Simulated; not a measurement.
CaSnO3 built on the cubic perovskite prototype, relaxed with r2SCAN. Space group Pm-3m (No. 221), cubic; a = 4.017 Å in the conventional setting, 12.96 Å³ an atom. Ca has 12 O at 2.84 Å; Sn has 6 O at 2.01 Å; O has 2 Sn at 2.01 Å and 4 Ca at 2.84 Å.

The axes x, y and z are those of this cell:
```xyz
5
Lattice="4.0167 0.0000 0.0000 0.0000 4.0167 0.0000 0.0000 0.0000 4.0167" Properties=species:S:1:pos:R:3 pbc="T T T"
Ca    0.0000    0.0000    0.0000
Sn    2.0084    2.0084    2.0084
O     2.0084    2.0084    0.0000
O     2.0084    0.0000    2.0084
O     0.0000    2.0084    2.0084
```

Unstrained: PBE gives an indirect gap of 1.846 eV, from R to Γ; the least direct gap is 2.851 eV at Γ. The r2SCAN gap is indirect, 2.599 eV (R to Γ), below the direct gap of 3.614 eV at Γ. The HSE06 gap is indirect, 3.542 eV (R to Γ), below the direct gap of 4.562 eV at Γ. Meshes: PBE 6×6×6, r2SCAN 6×6×6, HSE06 4×4×4. Strains are changes of length per length, and xy shears are angles. After each strain the atoms were relaxed again with r2SCAN within the symmetry that the strain leaves, so tilts or polar shifts that break it weren't tested; points keep the names that they have in the unstrained zone. Values at 0 K without nuclear motion; spin polarisation is off, and the phase may be a hypothetical one.

Question: Estimate what uniaxial -1.5 % along x, other directions held does to the gap.

Answer: PBE: the gap goes from 1.846 to 2.045 eV (+0.199 eV). r2SCAN: the gap goes from 2.599 to 2.808 eV (+0.209 eV). HSE06: the gap goes from 3.542 to 3.759 eV (+0.217 eV). The r2SCAN energy rises by 3.2 meV an atom.

Question: Apply uniaxial +2.5 % along z, other directions held. How far does the gap move, against the unstrained cell?

Answer: PBE: the gap goes from 1.846 to 1.504 eV (-0.342 eV). r2SCAN: the gap goes from 2.599 to 2.243 eV (-0.356 eV). HSE06: the gap goes from 3.542 to 3.180 eV (-0.362 eV). The r2SCAN energy rises by 7.9 meV an atom.

Question: Apply xy shear, engineering strain (angle) +0.5 %. How far does the gap move, against the unstrained cell?

Answer: PBE: the gap goes from 1.846 to 1.843 eV (-0.003 eV). r2SCAN: the gap goes from 2.599 to 2.596 eV (-0.003 eV). HSE06: the gap goes from 3.542 to 3.539 eV (-0.003 eV). The r2SCAN energy rises by 0.1 meV an atom.

Question: Estimate what isotropic -1.5 % on every length does to the gap.

Answer: PBE: the gap goes from 1.846 to 2.467 eV (+0.621 eV). r2SCAN: the gap goes from 2.599 to 3.246 eV (+0.647 eV). HSE06: the gap goes from 3.542 to 4.210 eV (+0.668 eV). The r2SCAN energy rises by 14.7 meV an atom.

Spin-orbit coupling is left out, which matters wherever the heavy atoms make up the band edges.

The meshes of the hybrids are coarse, so their gaps aren't converged to the digits shown.

Wall times with 5 atoms in the input: PBE single point (5 runs), 1.8 to 3.6 s each; r2SCAN single point (5 runs), 3.6 to 7.9 s each; HSE06 single point (5 runs), 40 to 50 s each. They ran on 4 threads of Arm Neoverse N1. Launch command: `dft run input.yaml --threads 4 --pin off --max-ram 4608MiB --backend cpu --events-out ev --progress --plain --runs-dir out`. The times give a sense of scale, and aren't a controlled comparison. The hosts were shared, and the program was a development build.
